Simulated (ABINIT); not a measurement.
Crystal: TbN.

```
Tb N
1.0
     0.00000    2.46650    2.46650
     2.46650    0.00000    2.46650
     2.46650    2.46650    0.00000
Tb N
1 1
Direct
  0.50000 0.50000 0.50000
  0.00000 0.00000 0.00000
```

The cell comes from a database or a generator and needn't be the stable form of this composition.

Base run:

```yaml
Program: ABINIT 10.8.3 (patched build)
Functional: PBE
Potentials_or_basis: JTH PAW PBE v2.0
Cutoff: 680 eV
k_mesh: 7 × 7 × 7
Occupations: gaussian, width 0.05 eV
Spin: collinear spin, ferromagnetic start
Starting_moments: "[6.0, 0.0] μB"
Hubbard_terms: Tb f U = 8 eV
```

Its results: band gap on the k mesh none (metal or under the smearing width); net moment 6.00 μB per cell; site moments Tb +6.04; N -0.07 μB.

Problem. The run is repeated on the same cell with these changes: functional from PBE to PBEsol. What comes out?

Solution. Band gap on the k mesh none (metal or under the smearing width); net moment 6.28 μB per cell; site moments Tb +6.30; N -0.01 μB.

Caveats: the magnetic or orbital state may not be the lowest; spin-orbit coupling is left out, which moves the levels of the heavy elements.

Wall time of the runs with 2 atoms in the input: PBE+U single point, 77 s; PBEsol+U single point, 2.2 min. They ran on one thread of Arm Neoverse V2. Launch command: `abinit run.abi > log 2>&1`. Each time covers all that its run computed. The hosts were shared, so the times are rough.
